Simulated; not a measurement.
## Calculated with an electronic-structure code: LaMg$_{2}$Ni, settings compared

Input:

```yaml
crystal:
  lattice:
    - [4.269936, 0.038399, 0.042129]
    - [2.088167, -5.231676, 0.259286]
    - [-0.083328, 0.386593, -8.51246]
  atoms:
    - { symbol: La, position: [0.48472, 0.082912, 0.736753] }
    - { symbol: La, position: [0.563487, 0.873176, 0.241853] }
    - { symbol: Ni, position: [0.736096, 0.5621, 0.762804] }
    - { symbol: Ni, position: [0.301483, 0.412264, 0.301586] }
    - { symbol: Mg, position: [0.124506, 0.675374, 0.947339] }
    - { symbol: Mg, position: [0.862596, 0.349248, 0.450095] }
    - { symbol: Mg, position: [0.85766, 0.281872, 0.047929] }
    - { symbol: Mg, position: [0.0904, 0.669342, 0.52508] }
kpoints:
  mp_grid: { grid: [5, 4, 2], shift: [0.0, 0.5, 0.0] }
magnetization:
  spin_polarized: true
scf:
  occupations: { method: methfessel_paxton, width: 0.0219 }
hamiltonian:
  pseudopotentials: { kind: paw }
  xc: pbe
  hubbard:
    sites: [{ species: Ni, l: d, u_eff: 4.68 }]
    projectors: all-electron-ortho-atomic
basis:
  ecutwfc: 420
output:
  forces: true
  stress: true
  eigenvalues: true
  write_density: true
  write_potential: true
  elf: true
  volumetric_format: npy
```

The command:

```bash
dft run input.yaml --threads 1 --pin off --max-ram 2560MiB --backend cpu --events-out ev --progress --plain --runs-dir out
```

Origin of the cell: a strained cell with displaced atoms, so it need not be a known compound.

Output of this run (shortened):

```
La: projections on atomic orbitals take those of the free atom [Kr 4d10] 4f0 5s2 5p6 5d1 6s2, of charge +0.00 (hamiltonian.pseudopotentials.projection_atoms); the dataset's partial waves leav […]
Ni: projections on atomic orbitals take those of the free atom [Ne] 3s2 3p6 3d8 4s2, of charge +0.00 (hamiltonian.pseudopotentials.projection_atoms); the dataset's partial waves leave at most […]
Mg: projections on atomic orbitals take those of the free atom [He] 2s2 2p6 3s2, of charge +0.00 (hamiltonian.pseudopotentials.projection_atoms); the dataset's partial waves leave at most 2.0 […]
Pseudopotentials: kind: paw
Pseudopotential: La, paw, valence charge 11, recommended cutoff 420 eV (normal), La.paw
Pseudopotential: Ni, paw, valence charge 18, recommended cutoff 420 eV (normal), Ni.paw
Pseudopotential: Mg, paw, valence charge 10, recommended cutoff 420 eV (normal), Mg.paw
Functional definition: PBE
  exchange = pbe_x(kappa = kappa, mu = beta*pi^2/3)
  correlation = pbe_c(beta = beta)
Crystal: 8 atoms, lattice volume = 190.429 Å³
Basis set: ecut = 420 eV, 3731 PW (Γ), exchange–correlation on 60×80×120 points (8 copies of the dense FFT grid, shifted against one another)
[… 11 lines left out …]
Initial density: superposition of atomic densities (chi_scale 0.1, normalization cell, long waves kept (reshape's long-wave potential 0.03 eV rms))
Functional: x = pbe(κ = 0.804, μ = 0.219515), c = pbe(β = 0.066725)
SCF iter   1: F=—  HF=-31870.969996 eV  Δρ=1.20e-2  dr2=1.79e0  dr2_m=0.00e0  M=0.000 μB ∫|m|=0.000 μB
SCF iter   2: F=—  HF=-31870.916501 eV  S|Δr|=    0.00e0  Δρ=1.40e-2  dr2=1.81e0  dr2_m=0.00e0  M=0.000 μB ∫|m|=0.000 μB  defer=52
SCF iter   3: F=—  HF=-31862.234535 eV  S|Δr|=    1.25e1  Δρ=1.19e-1  dr2=3.04e1  dr2_m=8.52e0  M=10.161 μB ∫|m|=10.161 μB  defer=78
SCF iter   4: F=—  HF=-31868.896916 eV  Δρ=6.26e-2  dr2=1.99e0  dr2_m=4.39e0  M=2.993 μB ∫|m|=3.001 μB  defer=123
SCF iter   5: F=—  HF=-31870.765482 eV  S|Δr|=    0.00e0  Δρ=7.13e-2  dr2=6.40e0  dr2_m=3.06e0  M=2.002 μB ∫|m|=2.011 μB  defer=139
[… 11 lines left out …]
SCF iter  17: F=—  HF=-31871.455204 eV  S|Δr|=    0.00e0  Δρ=6.19e-5  dr2=2.81e-5  dr2_m=0.00e0  M=0.000 μB ∫|m|=0.000 μB  defer=105
SCF iter  18: F=—  HF=-31871.455270 eV  S|Δr|=    0.00e0  Δρ=7.67e-5  dr2=3.45e-5  dr2_m=0.00e0  M=0.000 μB ∫|m|=0.000 μB  defer=105
SCF iter  19: F=—  HF=-31871.455267 eV  S|Δr|=    0.00e0  Δρ=8.62e-6  dr2=7.10e-7  dr2_m=0.00e0  M=0.000 μB ∫|m|=0.000 μB  defer=105
SCF iter  20: F=—  HF=-31871.455267 eV  S|Δr|=    0.00e0  Δρ=1.03e-5  dr2=6.02e-7  dr2_m=0.00e0  M=0.000 μB ∫|m|=0.000 μB  defer=105
SCF iter  21: F=-31871.455267 eV  HF=-31871.455267 eV  S|Δr|=    0.00e0  Δρ=1.67e-6  dr2=1.69e-8  dr2_m=0.00e0  M=0.000 μB ∫|m|=0.000 μB
SCF 1 converged in 21 iterations: F = -31871.455267 eV  dr2 = 1.69e-8
this state was not tested for a lower state beside it, because cold or Methfessel-Paxton smearing, or corrected tetrahedra, fill the levels in a way that the test cannot read (fill_not_monotonic; see scf.lower_state_search)
SCF converged after 21 iterations
Magnetization: 0.0000 μB (49.0000 up, 49.0000 down)
Absolute magnetization: 0.0000 μB (∫|ρ↑−ρ↓|)
Spin contamination: 0.0000 ħ² per cell (⟨S²⟩ above its minimum at these occupations)
Per-site moments (μB) at R_I (Å): [(0.0, 1.141075), (0.0, 1.168559), (0.0, 1.020088), (0.0, 0.936491), (0.0, 1.020088), (0.0, 0.980503), (0.0, 1.218852), (0.0, 0.936491)]
Free energy (F): -31871.455267 eV
Harris-Foulkes:  -31871.455267 eV  (|F-HF|=1.01e-8)
Internal energy: -31871.454647 eV  (E = F + TS)
E sigma→0 (E₀):  -31871.455112 eV
Entropy (-TS):   -0.000620 eV (-0.078 meV/atom)
Fermi energy:    8.790426 eV
--- Per-component energies (eV) ---
  E_band       = -2305.227071
  E_kinetic    = 1259.932389
  E_local      = -17990.736476  (includes V_loc(G=0)·N_el)
  E_nonlocal   = 1869.105798
  E_hartree    = 7290.014031
  E_xc         = -559.734465
  E_vxc        = -657.302835  (∫ρ·V_xc dr)
  E_hubbard    = 3.347440  (on-site DFT+U / exact-exchange correction)
  E_vhub       = -36.466710  (the Hubbard potential's part of the band-sum identity)
  E_paw        = -15283.600643  (= ΣΔE_a)
  E_vpaw       = -1329.803082  (= ΣTr[D̂ρ^β])
  E_aug_tail   = 0.001037  (compensation charges beyond the density's cutoff)
[… 9 lines left out …]
  atom   5  Mg     0.789008     0.010852     0.278362
  atom   6  Mg    -2.094130     1.857576     0.021238
  atom   7  Mg     0.043502    -0.115216    -0.344000
  atom   8  Mg     2.147804    -1.676112    -2.061965
  max |Σ_I F_I| component: 1.16e-5 eV/Å
--- Stress (GPa, compression-positive) ---
        1.211620      -1.545898      -1.143627
       -1.545898       0.742579       3.571879
       -1.143627       3.571879      -0.519839
  P = ⅓ Tr σ = 0.4781 GPa (4.781 kbar)
Occupation matrices written to <dir>
```

The same input was run again with these changes:

1. `basis.xc_grid` default → 3
2. `scf.lower_state_search` default → light; `hamiltonian.dispersion` default → d4
3. `scf.occupations.width` 0.0219 → 0.3
4. `scf.convergence.dr2_threshold` default → 1.0e-14; `scf.max_iter` default → 80

| run | end | SCF iterations | P (GPa) | max force component (eV/Å) | moment (μB) | ΔE(σ→0) (meV/atom) |
| --- | --- | --- | --- | --- | --- | --- |
| base | converged | 21 | 0.48 | 2.148 | 0.00 | 0 |
| 1 | converged | 21 | 0.48 | 2.148 | 0.00 | 0.00 |
| 2 | converged | 21 | -0.85 | 2.147 | 0.00 | – |
| 3 | converged | 20 | 0.46 | 2.137 | 0.00 | 0.30 |
| 4 | converged | 28 | 0.48 | 2.148 | 0.00 | 0.00 |

Energies are compared only where functional, datasets, charge and starting cell are the same.

Caveats of the base run: no moments, though an odd count or open d shells may carry them; no spin-orbit coupling, though heavy elements are present; spin is on but no moment was typed; the k mesh is coarse if the cell is a metal.

Run 3: wide smearing.

The base run took 50 s on 1 thread of Intel(R) Xeon(R) 6975P-C (Granite Rapids) (shared host), peak memory 0.79 GiB, from the program's own first density.
